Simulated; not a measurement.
Method: DFT PBE, scalar-relativistic, plane waves, PAW. All cells share a 420 eV cutoff and Γ-centred k meshes spaced at most about 0.3 Å⁻¹ (about 0.25 or finer for metals, 2π included). No spin polarisation.

These are static total energies at zero pressure.

**Question.** Order these relaxed structures of NaSr₂ by energy, lowest first, with the energy over the lowest of them.
A.

```
Na Sr
1.0
     4.19391    0.00000    0.00000
    -2.09696    3.63203    0.00000
     0.00000    0.00000    9.96432
Na Sr
1 2
Cartesian
  0.0000 0.0000 4.9822
  0.0000 2.4214 8.2268
  2.0970 1.2107 1.7375
```

B.

```
Na Sr
1.0
    -2.20745    2.20745    7.55286
     2.20745   -2.20745    7.55286
     2.20745    2.20745   -7.55286
Na Sr
1 2
Direct
  0.00000 0.00000 0.00000
  0.65443 0.65443 0.00000
  0.34557 0.34557 0.00000
```

**Answer.** B (0 meV/atom), A (38 meV/atom). Forms: B I4/mmm; A P-3m1. Counting all near atoms (those within 1.25 times the shortest distance at each site; a plus sign parts nearer from farther groups): B has Na 8+4, Sr 13; A has Na 12, Sr 12. Both come from invented guesses.

Cells relaxed within their symmetry can be saddle points. Some candidate types were left out of the draw beforehand, so a known form may be missing.
